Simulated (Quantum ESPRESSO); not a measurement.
A run of Quantum ESPRESSO 7.5:

Contents of pw.in:

```
&CONTROL
  calculation = 'scf'
  prefix = 'pwscf'
  outdir = './tmp'
  pseudo_dir = './pseudo'
  tprnfor = .true.
  tstress = .true.
  disk_io = 'low'
/
&SYSTEM
  ibrav = 0
  A = 4.09472573
  nat = 2
  ntyp = 2
  ecutwfc = 76
  nbnd = 22
  occupations = 'smearing'
  smearing = 'fd'
  degauss = 0.00367493
/
&ELECTRONS
  conv_thr = 4d-10
  electron_maxstep = 120
  mixing_beta = 0.3
/
ATOMIC_SPECIES
Pt   195.0840 Pt.upf
S     32.0600 S.upf
CELL_PARAMETERS alat
   0.0000000000    0.7071067810    0.7071067810
   0.7071067810    0.0000000000    0.7071067810
   0.7071067810    0.7071067810    0.0000000000
ATOMIC_POSITIONS alat
Pt     0.0000000000    0.0000000000    0.0000000000
S      0.3535533905    0.3535533905    0.3535533905
K_POINTS automatic
4 4 4 0 0 0
HUBBARD {atomic}
U Pt-5d 4.0
```

File scf2.in:

```
&CONTROL
  calculation = 'scf'
  prefix = 'pwscf'
  outdir = './tmp'
  pseudo_dir = './pseudo'
  tprnfor = .true.
  tstress = .true.
  disk_io = 'low'
/
&SYSTEM
  ibrav = 0
  A = 4.09472573
  nat = 2
  ntyp = 2
  ecutwfc = 76
  nbnd = 22
  occupations = 'smearing'
  smearing = 'fd'
  degauss = 0.00367493
/
&ELECTRONS
  conv_thr = 1d-13
  electron_maxstep = 120
  mixing_beta = 0.3
  startingpot = 'file'
  startingwfc = 'file'
/
ATOMIC_SPECIES
Pt   195.0840 Pt.upf
S     32.0600 S.upf
CELL_PARAMETERS alat
   0.0000000000    0.7071067810    0.7071067810
   0.7071067810    0.0000000000    0.7071067810
   0.7071067810    0.7071067810    0.0000000000
ATOMIC_POSITIONS alat
Pt     0.0000000000    0.0000000000    0.0000000000
S      0.3535533905    0.3535533905    0.3535533905
K_POINTS automatic
4 4 4 0 0 0
HUBBARD {atomic}
U Pt-5d 4.0
```

Contents of hp.in:

```
&INPUTHP
  prefix = 'pwscf'
  outdir = './tmp'
  nq1 = 2
  nq2 = 2
  nq3 = 2
  conv_thr_chi = 1d-06
  niter_max = 80
  iverbosity = 1
  alpha_mix(1) = 0.15
/
```

Potentials or basis: PseudoDojo 0.4.1 SR LDA standard.

The run is started by

```bash
$ OMP_NUM_THREADS=1 pw.x -in pw.in > pw.out
$ OMP_NUM_THREADS=1 pw.x -in scf2.in > scf2.out
$ OMP_NUM_THREADS=1 hp.x -in hp.in > hp.out
```

Hardware: 1 thread of Arm Neoverse V1 (shared host).

Q: Estimate the wall time of this run.

A: Run time: 3.6 min on 1 thread of Arm Neoverse V1 (shared host), peak memory 0.08 GiB. Counts: scf iterations 13, k pools 1, bands 22, k points 8, g dense 29363.
